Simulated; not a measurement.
An input for a plane-wave PAW code:

```yaml
crystal:
  lattice:
    - [0.0, 6.9973127978, 6.9973127978]
    - [3.4986563989, 0.0, 3.4986563989]
    - [3.4986563989, 3.4986563989, 0.0]
  atoms:
    - { symbol: Pa, position: [0.0, 0.0, 0.0], spin: 1.13 }
    - { symbol: Sb, position: [0.125, 0.25, 0.25] }
    - { symbol: Pa, position: [0.5, 0.0, 0.0], spin: 1.13 }
    - { symbol: Sb, position: [0.625, 0.25, 0.25] }
basis:
  ecutwfc: 420
  ecutrho_ratio: 4
kpoints:
  mp_grid: { grid: [5, 5, 5] }
hamiltonian:
  xc: pbe
  hubbard: { sites: [{ species: Pa, l: f, u_eff: 3.0 }] }
scf:
  occupations: { method: gaussian, width: 0.05 }
output:
  forces: true
  stress: true
  eigenvalues: true
  populations: true
  hubbard: { sites: [{ species: Pa, l: f }] }
magnetization:
  spin_polarized: true
```

This is a trial structure: such lanthanide and actinide compounds mostly take the rock-salt structure.

What the program printed, in part:

```
Sb: projections on atomic orbitals take those of the free atom [Kr] 4d10 5s2 5p3, of charge +0.00 (hamiltonian.pseudopotentials.projection_atoms); the dataset's partial waves leave at most 3.6e-6 of an orbital's norm unspanned inside its sphere
band count auto-derived: 46, from the close of a first SCF at 35 (N_el = 56.0; filled up to band 28; 35 by the electrons, moments and atoms)
Pseudopotentials: kind: paw
Pseudopotential: Pa, paw, valence charge 13, recommended cutoff 420 eV (normal), Pa.paw
Pseudopotential: Sb, paw, valence charge 15, recommended cutoff 420 eV (normal), Sb.paw
Crystal: 4 atoms, lattice volume = 171.303 Å³
Basis set: ecut = 420 eV, 3363 PW (Γ), exchange–correlation on 144×72×72 points (8 copies of the dense FFT grid, shifted against one another)
Bands: 35, of which v1, the nominal top of the filled ones, is band 28 counted from 1 (27 counted from 0)
Symmetry: 12 space group operations
Space group: F-43m (ITA 216), of the structure as read, at distance tolerance 5.6e-5 Å
Magnetic group: BNS 216.74 (UNI 1576), of the structure as read, at distance tolerance 5.6e-5 Å
k-points: 19 of 125 (time reversal used)
Initial density: superposition of atomic densities (chi_scale 0.1, normalization cell)
Starting moments: Σ|m| = 2.26 μB on 2 of 4 sites
Initial wavefunctions: pseudopotential atomic-orbital guess
Functional: x = pbe(κ = 0.804, μ = 0.21951), c = pbe(β = 0.06672)
```

SCF trace (energy estimate counted from the last row; the run made several SCF loops, for ionic steps, more bands or searches for a lower state, numbered loop.iteration):
```tsv
iteration	ΔE (eV)	density residual (eV)	M (μB)
1.1	1.023	8.95e0	1.226
1.2	1.945	1.83e0	2.341
1.3	1.484	9.82e-1	3.101
1.4	0.745	1.24e0	2.572
1.5	0.511	2.24e-1	2.698
1.6	0.229	3.04e-1	3.003
1.7	0.122	1.37e-1	2.940
1.8	0.073	1.34e-2	2.854
1.9	0.038	3.78e-3	2.832
1.10	6.4e-04	1.35e-4	2.776
1.11	2.0e-04	6.23e-5	2.756
1.12	5.6e-05	1.16e-5	2.735
1.13	8.0e-06	2.05e-6	2.722
1.14	3.0e-06	6.09e-7	2.718
1.15	1.0e-06	1.08e-7	2.718
1.16	0.000	7.79e-8	2.718
1.17	0.000	5.28e-8	2.719
2.1	-4.7e-05	4.99e-8	2.719
2.2	0.000	3.84e-8	2.719
2.3	0.000	1.21e-8	2.719
```

```
SCF 2 converged in 3 iterations: F = -40260.674469 eV  dr2 = 1.21e-8
SCF converged after 20 iterations (17 of them on 35 bands)
Magnetization: 2.7187 μB (29.3594 up, 26.6406 down)
Absolute magnetization: 2.8639 μB (∫|ρ↑−ρ↓|, with the PAW one-centre terms)
Per-site moments (μB) at R_I (Å): [(1.05999, 1.24984), (-0.02352, 1.24984), (1.05999, 1.24984), (-0.02352, 1.24984)]
Free energy (F): -40260.674469 eV
E sigma→0 (E₀):  -40260.671774 eV
Entropy (-TS):   -0.005391 eV (-1.348 meV/atom)
Fermi energy:    8.773345 eV
--- Forces (eV/Å), atoms counted from 1 ---
  atom   1  Pa    -0.00169848     0.00169848     0.00169848
  atom   2  Sb     0.00170156    -0.00170156    -0.00170156
  atom   3  Pa    -0.00169848     0.00169848     0.00169848
  atom   4  Sb     0.00170156    -0.00170156    -0.00170156
--- Stress (GPa, compression-positive) ---
        0.041014       0.004122       0.004122
        0.004122       0.041014      -0.004122
        0.004122      -0.004122       0.041014
  P = ⅓ Tr σ = 0.0410 GPa (0.410 kbar)
--- Löwdin populations: 4 sites ---
  site symbol       q [e]    m [muB]
     0     Pa     12.9183     1.4169
     1     Sb     15.0007    -0.0681
     2     Pa     12.9183     1.4169
     3     Sb     15.0007    -0.0681
--- Occupation matrices: 2 shells (run DFT+U table (all-electron-ortho-atomic); ε = 8.69e-3) ---
  Pa0 f_5F up     Tr n = 1.1771  λ = 0.026 0.026 0.027 0.039 0.039 0.040 0.980
  Pa0 f_5F dn     Tr n = 0.1447  λ = 0.018 0.018 0.018 0.019 0.023 0.024 0.024
  Pa2 f_5F up     Tr n = 1.1771  λ = 0.026 0.026 0.027 0.039 0.039 0.040 0.980
  Pa2 f_5F dn     Tr n = 0.1447  λ = 0.018 0.018 0.018 0.019 0.023 0.024 0.024
```

In short (PBE+U): pressure 0.0 GPa, gap on the mesh zero (metallic), site spin moments Pa 1.06 μB.

It took roughly 2.2 core-minutes on a shared host.

With a Hubbard U or exact exchange the result depends on the state in which the open shell ends, and a lower one can't be excluded. Scalar-relativistic only: spin–orbit splittings of the heavy atoms' levels are missing. Site moments are of spin, integrated over atomic spheres. A U this large suits insulating oxides and halides; in metallic or weakly ionic compounds it tends to overlocalise the f shell and to swell the cell, often by several per cent. Moments, order and f weight that it makes in a metal aren't predictions. Only parallel moments were tried, so the real magnetic order may be another. The k-mesh is coarse, so small energy differences aren't converged.
